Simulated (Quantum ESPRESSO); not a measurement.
# TiS (F-43m) in Quantum ESPRESSO: energy-loss spectrum with PBE

Aim: the energy-loss spectrum of TiS with PBE.

All numbers are computed with Quantum ESPRESSO 7.5; they aren't measurements. Logs are shortened: lines on timing, memory, paths and dates and some standing lists are left out, and cuts for length are marked.

## Step 1: The cell of the first run

Symmetry: F-43m, No. 216, cubic system. The conventional cell has a = 5.675 Å, b = 5.675 Å, c = 5.675 Å, α = 90.00°, β = 90.00°, γ = 90.00°. Around Ti (site symmetry -43m) lie 4 S at 2.46 Å. S (site symmetry -43m) has 4 Ti at 2.46 Å as nearest neighbours.

The cell comes from a database or a generator and needn't be the stable form of this composition.

## Step 2: Energy-loss spectrum, PBE (volume scaled by 0.88)

Contents of pw.in:

```
&CONTROL
  calculation = 'scf'
  prefix = 'pwscf'
  outdir = './tmp'
  pseudo_dir = './pseudo'
  tprnfor = .true.
  tstress = .true.
  disk_io = 'low'
/
&SYSTEM
  ibrav = 0
  celldm(1) = 8
  nat = 2
  ntyp = 2
  ecutwfc = 70
  nbnd = 15
  occupations = 'smearing'
  smearing = 'mv'
  degauss = 0.01999163
/
&ELECTRONS
  conv_thr = 4d-10
  electron_maxstep = 120
  mixing_beta = 0.5
/
ATOMIC_SPECIES
Ti    47.8670 22_Ti_12_2.0_2.8_pbe_n_v1.0.upf
S     32.0600 16_S_6_1.8_1.9_pbe_n_v1.0.upf
CELL_PARAMETERS alat
  0.0000000000000   0.6702492570868   0.6702492570868
  0.6702492570868   0.0000000000000   0.6702492570868
  0.6702492570868   0.6702492570868   0.0000000000000
ATOMIC_POSITIONS crystal
Ti     0.0000000000    0.0000000000    0.0000000000
S      0.2500000000    0.2500000000    0.2500000000
K_POINTS automatic
6 6 6 0 0 0
```

Contents of scf2.in:

```
&CONTROL
  calculation = 'scf'
  prefix = 'pwscf'
  outdir = './tmp'
  pseudo_dir = './pseudo'
  tprnfor = .true.
  tstress = .true.
  disk_io = 'low'
/
&SYSTEM
  ibrav = 0
  celldm(1) = 8
  nat = 2
  ntyp = 2
  ecutwfc = 70
  nbnd = 15
  occupations = 'smearing'
  smearing = 'mv'
  degauss = 0.01999163
/
&ELECTRONS
  conv_thr = 1d-11
  electron_maxstep = 120
  mixing_beta = 0.5
  startingpot = 'file'
  startingwfc = 'file'
/
ATOMIC_SPECIES
Ti    47.8670 22_Ti_12_2.0_2.8_pbe_n_v1.0.upf
S     32.0600 16_S_6_1.8_1.9_pbe_n_v1.0.upf
CELL_PARAMETERS alat
  0.0000000000000   0.6702492570868   0.6702492570868
  0.6702492570868   0.0000000000000   0.6702492570868
  0.6702492570868   0.6702492570868   0.0000000000000
ATOMIC_POSITIONS crystal
Ti     0.0000000000    0.0000000000    0.0000000000
S      0.2500000000    0.2500000000    0.2500000000
K_POINTS automatic
6 6 6 0 0 0
```

Contents of eels.in:

```
&LR_INPUT
  prefix = 'pwscf'
  outdir = './tmp'
  restart_step = 5000
  restart = .false.
/
&LR_CONTROL
  calculator = 'lanczos'
  approximation = 'TDDFT'
  q1 = 0.8085232213
  q2 = 0
  q3 = 0
  itermax = 400
/
```

Contents of spectrum.in:

```
&LR_INPUT
  prefix = 'pwscf'
  outdir = './tmp'
  eels = .true.
  itermax0 = 400
  itermax = 20000
  extrapolation = 'osc'
  epsil = 0.02
  units = 1
  start = 0
  end = 40
  increment = 0.2
/
```

Contents of spectrum_short.in:

```
&LR_INPUT
  prefix = 'pwscf'
  outdir = './tmp'
  eels = .true.
  itermax0 = 266
  itermax = 20000
  extrapolation = 'osc'
  epsil = 0.02
  units = 1
  start = 0
  end = 40
  increment = 0.2
/
```

Potentials or basis: SPMS 1.0 PBE.

Started as:

```sh
$ OMP_NUM_THREADS=1 pw.x -in pw.in > pw.out
$ OMP_NUM_THREADS=1 pw.x -in scf2.in > scf2.out
$ OMP_NUM_THREADS=1 turbo_eels.x -in eels.in > eels.out
$ OMP_NUM_THREADS=1 turbo_spectrum.x -in spectrum.in > spectrum.out
$ OMP_NUM_THREADS=1 turbo_spectrum.x -in spectrum_short.in > spectrum_short.out
```

pw.out:

```text
This program is part of the open-source Quantum ESPRESSO suite
     for quantum simulation of materials; please cite
[... 9 lines left out ...]
     --------------------
     sticks:   dense  smooth     PW     G-vecs:    dense   smooth      PW
     Sum        1111    1111    313                24309    24309    3839

     Using Slab Decomposition

     bravais-lattice index     =            0
     lattice parameter (alat)  =       8.0000  a.u.
     unit-cell volume          =     308.3252 (a.u.)^3
     number of atoms/cell      =            2
     number of atomic types    =            2
     number of electrons       =        18.00
     number of Kohn-Sham states=           15
     kinetic-energy cutoff     =      70.0000  Ry
     charge density cutoff     =     280.0000  Ry
     scf convergence threshold =      4.0E-10
     mixing beta               =       0.5000
     number of iterations used =            8  plain     mixing
     Exchange-correlation= PBE
                           (   1   4   3   4   0   0   0)

     celldm(1)=   8.000000  celldm(2)=   0.000000  celldm(3)=   0.000000
     celldm(4)=   0.000000  celldm(5)=   0.000000  celldm(6)=   0.000000

     crystal axes: (cart. coord. in units of alat)
               a(1) = (   0.000000   0.670249   0.670249 )
               a(2) = (   0.670249   0.000000   0.670249 )
               a(3) = (   0.670249   0.670249   0.000000 )

     reciprocal axes: (cart. coord. in units 2 pi/alat)
               b(1) = ( -0.745991  0.745991  0.745991 )
               b(2) = (  0.745991 -0.745991  0.745991 )
               b(3) = (  0.745991  0.745991 -0.745991 )

     PseudoPot. # 1 for Ti read from file:
     22_Ti_12_2.0_2.8_pbe_n_v1.0.upf
     Pseudo is Norm-conserving + core correction, Zval = 12.0
     Generated using ONCVPSP code by D. R. Hamann
     Using radial grid of 1584 points,  6 beta functions with:
                l(1) =   0
                l(2) =   0
                l(3) =   1
                l(4) =   1
                l(5) =   2
                l(6) =   2

     PseudoPot. # 2 for S  read from file:
     16_S_6_1.8_1.9_pbe_n_v1.0.upf
     Pseudo is Norm-conserving + core correction, Zval =  6.0
     Generated using ONCVPSP code by D. R. Hamann
     Using radial grid of 1148 points,  6 beta functions with:
                l(1) =   0
                l(2) =   0
                l(3) =   1
                l(4) =   1
                l(5) =   2
                l(6) =   2

     atomic species   valence    mass     pseudopotential
     Ti               12.00    47.86700     Ti( 1.00)
     S                 6.00    32.06000     S ( 1.00)

     24 Sym. Ops. (no inversion) found

   Cartesian axes

     site n.     atom                  positions (alat units)
         1        Ti     tau(   1) = (   0.0000000   0.0000000   0.0000000  )
         2        S      tau(   2) = (   0.3351246   0.3351246   0.3351246  )

     number of k points=    16  Marzari-Vanderbilt smearing, width (Ry)=  0.0200
                       cart. coord. in units 2pi/alat
        k(    1) = (   0.0000000   0.0000000   0.0000000), wk =   0.0092593
        k(    2) = (   0.1243319   0.1243319  -0.1243319), wk =   0.0740741
        k(    3) = (   0.2486637   0.2486637  -0.2486637), wk =   0.0740741
        k(    4) = (  -0.3729956  -0.3729956   0.3729956), wk =   0.0370370
        k(    5) = (   0.2486637  -0.0000000   0.0000000), wk =   0.0555556
        k(    6) = (   0.3729956   0.1243319  -0.1243319), wk =   0.2222222
[... 8 lines left out ...]
        k(   15) = (  -0.1243319  -0.3729956   0.6216593), wk =   0.2222222
        k(   16) = (  -0.7459911   0.2486637   0.0000000), wk =   0.1111111

     Dense  grid:    24309 G-vectors     FFT dimensions: (  45,  45,  45)

     Initial potential from superposition of free atoms

     starting charge      17.9984, renormalised to      18.0000
     Starting wfcs are   14 randomized atomic wfcs +    1 random wfcs

     Self-consistent Calculation

     iteration #  1     ecut=    70.00 Ry     beta= 0.50
     Davidson diagonalization with overlap
     ethr =  1.00E-02,  avg # of iterations =  4.8

     Threshold (ethr) on eigenvalues was too large:
     Diagonalizing with lowered threshold

     Davidson diagonalization with overlap
     ethr =  3.92E-04,  avg # of iterations =  2.1

     total energy              =    -139.44821718 Ry
     estimated scf accuracy    <       0.07273144 Ry

     iteration #  2     ecut=    70.00 Ry     beta= 0.50
     Davidson diagonalization with overlap
     ethr =  4.04E-04,  avg # of iterations =  2.0

     total energy              =    -139.45979754 Ry
     estimated scf accuracy    <       0.03654627 Ry

     iteration #  3     ecut=    70.00 Ry     beta= 0.50
     Davidson diagonalization with overlap
     ethr =  2.03E-04,  avg # of iterations =  1.9

     total energy              =    -139.46730367 Ry
     estimated scf accuracy    <       0.00308045 Ry

     iteration #  4     ecut=    70.00 Ry     beta= 0.50
     Davidson diagonalization with overlap
     ethr =  1.71E-05,  avg # of iterations =  3.9

     total energy              =    -139.46761023 Ry
     estimated scf accuracy    <       0.00018614 Ry

     iteration #  5     ecut=    70.00 Ry     beta= 0.50
     Davidson diagonalization with overlap
     ethr =  1.03E-06,  avg # of iterations =  3.4

     total energy              =    -139.46762765 Ry
     estimated scf accuracy    <       0.00001250 Ry

     iteration #  6     ecut=    70.00 Ry     beta= 0.50
     Davidson diagonalization with overlap
     ethr =  6.95E-08,  avg # of iterations =  1.8

     total energy              =    -139.46762934 Ry
     estimated scf accuracy    <       0.00000182 Ry

     iteration #  7     ecut=    70.00 Ry     beta= 0.50
     Davidson diagonalization with overlap
     ethr =  1.01E-08,  avg # of iterations =  3.1

     total energy              =    -139.46762985 Ry
     estimated scf accuracy    <       0.00000104 Ry

     iteration #  8     ecut=    70.00 Ry     beta= 0.50
     Davidson diagonalization with overlap
     ethr =  5.76E-09,  avg # of iterations =  1.8

     total energy              =    -139.46762992 Ry
     estimated scf accuracy    <       0.00000007 Ry

     iteration #  9     ecut=    70.00 Ry     beta= 0.50
     Davidson diagonalization with overlap
     ethr =  3.73E-10,  avg # of iterations =  3.1

     total energy              =    -139.46762995 Ry
     estimated scf accuracy    <          9.6E-09 Ry

     iteration # 10     ecut=    70.00 Ry     beta= 0.50
     Davidson diagonalization with overlap
     ethr =  5.35E-11,  avg # of iterations =  1.6

     total energy              =    -139.46762995 Ry
     estimated scf accuracy    <          8.1E-10 Ry

     iteration # 11     ecut=    70.00 Ry     beta= 0.50
     Davidson diagonalization with overlap
     ethr =  4.52E-12,  avg # of iterations =  2.9

     End of self-consistent calculation

          k = 0.0000 0.0000 0.0000 (  3071 PWs)   bands (ev):

   -49.6813 -25.9158 -25.9158 -25.9158  -6.2160   3.7312   3.7312   3.7312
     8.2457   8.2457   9.0135  11.0115  11.0115  11.0115  14.6833

          k = 0.1243 0.1243-0.1243 (  3041 PWs)   bands (ev):

   -49.6809 -25.9239 -25.9170 -25.9170  -6.0840   3.3129   3.7860   3.7860
     8.1853   8.1853   9.6692  10.5690  10.8353  10.8353  14.1904

          k = 0.2487 0.2487-0.2487 (  3028 PWs)   bands (ev):

   -49.6799 -25.9401 -25.9193 -25.9193  -5.8068   2.6941   3.8805   3.8805
     8.2598   8.2598   8.9901  10.2659  10.2659  11.4064  14.0013

          k =-0.3730-0.3730 0.3730 (  3040 PWs)   bands (ev):

   -49.6795 -25.9482 -25.9205 -25.9205  -5.6609   2.4495   3.9185   3.9185
     8.4588   8.4670   8.4670   9.8090   9.8090  11.6327  14.6948

          k = 0.2487-0.0000 0.0000 (  3034 PWs)   bands (ev):

   -49.6807 -25.9241 -25.9186 -25.9186  -6.0403   3.2330   3.7936   3.7936
     7.8908   8.3891  10.0284  10.4642  10.4642  10.8318  14.0272

          k = 0.3730 0.1243-0.1243 (  3038 PWs)   bands (ev):

   -49.6799 -25.9361 -25.9215 -25.9212  -5.8114   2.8144   3.8074   3.8805
     7.7549   8.5073   9.2287   9.9433  10.3279  11.6581  14.0315

          k =-0.2487-0.4973 0.4973 (  3057 PWs)   bands (ev):

   -49.6793 -25.9455 -25.9250 -25.9222  -5.6192   2.6281   3.6829   3.9517
     7.9106   8.4500   8.5029   9.6873   9.8538  12.4129  14.2036

          k =-0.1243-0.3730 0.3730 (  3059 PWs)   bands (ev):

   -49.6795 -25.9429 -25.9258 -25.9205  -5.6674   2.7149   3.6188   3.9531
     8.1180   8.2312   8.6204   9.6244  10.2161  12.4439  14.0447

          k = 0.0000-0.2487 0.2487 (  3036 PWs)   bands (ev):

   -49.6802 -25.9320 -25.9219 -25.9179  -5.9030   2.9856   3.7212   3.8738
     7.9818   8.3539   9.4508   9.9506  10.7810  11.3981  14.2342

          k = 0.4973-0.0000 0.0000 (  3058 PWs)   bands (ev):

   -49.6795 -25.9404 -25.9243 -25.9243  -5.6741   2.5946   3.9549   3.9549
     7.3241   8.6971   9.4130   9.4810   9.4810  11.8134  14.1065

          k =-0.1243-0.6217 0.6217 (  3054 PWs)   bands (ev):

   -49.6790 -25.9451 -25.9288 -25.9255  -5.5307   2.5807   3.7754   4.0218
     7.2885   8.4066   8.6440   9.3463   9.5309  12.6726  14.3465

          k =-0.0000-0.4973 0.4973 (  3070 PWs)   bands (ev):

   -49.6790 -25.9424 -25.9335 -25.9236  -5.5289   2.9997   3.1997   4.0198
     7.4319   8.2778   8.5605   9.4449   9.7913  13.1738  14.3415

          k =-0.7460 0.0000 0.0000 (  3026 PWs)   bands (ev):

   -49.6788 -25.9485 -25.9272 -25.9272  -5.4835   2.3884   4.0591   4.0591
     7.1714   8.4573   8.8636   9.0176   9.0176  12.5354  14.1353

          k =-0.2487-0.4973 0.7460 (  3051 PWs)   bands (ev):

   -49.6793 -25.9414 -25.9282 -25.9230  -5.6243   2.7518   3.6017   3.9679
     7.6424   8.2716   8.7658   9.4479  10.0919  12.8471  14.3063

          k =-0.1243-0.3730 0.6217 (  3060 PWs)   bands (ev):

   -49.6790 -25.9433 -25.9316 -25.9247  -5.5289   2.9179   3.3164   3.9908
     7.4480   8.1104   8.6742   9.4391   9.8392  13.4592  14.0961

          k =-0.7460 0.2487 0.0000 (  3064 PWs)   bands (ev):

   -49.6788 -25.9446 -25.9311 -25.9272  -5.4834   2.7348   3.5748   4.0020
     7.1648   8.0847   8.7839   9.1817   9.6997  13.1611  14.6725

     the Fermi energy is     8.1272 ev

!    total energy              =    -139.46762995 Ry
     estimated scf accuracy    <          1.7E-12 Ry
     smearing contrib. (-TS)   =      -0.00296102 Ry
     internal energy E=F+TS    =    -139.46466893 Ry

     The total energy is F=E-TS. E is the sum of the following terms:
     one-electron contribution =     -65.11778977 Ry
     hartree contribution      =      36.68913709 Ry
     xc contribution           =     -23.31175332 Ry
     ewald contribution        =     -87.72426294 Ry

     convergence has been achieved in  11 iterations

     Forces acting on atoms (cartesian axes, Ry/au):

     atom    1 type  1   force =    -0.00000000    0.00000000    0.00000000
     atom    2 type  2   force =    -0.00000000    0.00000000    0.00000000

     Total force =     0.000000     Total SCF correction =     0.000000

     Computing stress (Cartesian axis) and pressure

          total   stress  (Ry/bohr**3)                   (kbar)     P=      -85.21
  -0.00057922  -0.00000000  -0.00000000          -85.21       -0.00       -0.00
  -0.00000000  -0.00057922  -0.00000000           -0.00      -85.21       -0.00
  -0.00000000  -0.00000000  -0.00057922           -0.00       -0.00      -85.21

=------------------------------------------------------------------------------=
   JOB DONE.
=------------------------------------------------------------------------------=
```

Wall time 21 min (1 thread of Arm Neoverse V1, shared host); peak memory 0.62 GiB.

What came out:

```yaml
Free_energy: -1897.5538 eV
Pressure: -8.5 GPa
Band_gap_on_the_k_mesh: none (metal or under the smearing width)
Peak_of_the_energy-loss_function: 21.6 eV
```

Energy-loss function at q = [1.2, 0.0, 0.0] (Å⁻¹, cartesian):
```
energy (eV)   loss
        0.0  0.000
        1.8  0.005
        3.4  0.017
        5.2  0.158
        7.0  0.232
        8.6  0.302
       10.4  0.411
       12.2  0.523
       13.8  0.579
       15.6  0.613
       17.4  0.694
       19.0  0.838
       20.8  1.005
       22.4  1.002
       24.2  0.813
       26.0  0.603
       27.6  0.455
       29.4  0.318
       31.2  0.220
       32.8  0.173
       34.6  0.157
       36.4  0.173
       38.0  0.215
       39.8  0.290
```

Caveat: the k mesh is coarse; the Lanczos chain is short for so many electrons, so humps in the spectrum may be artefacts.
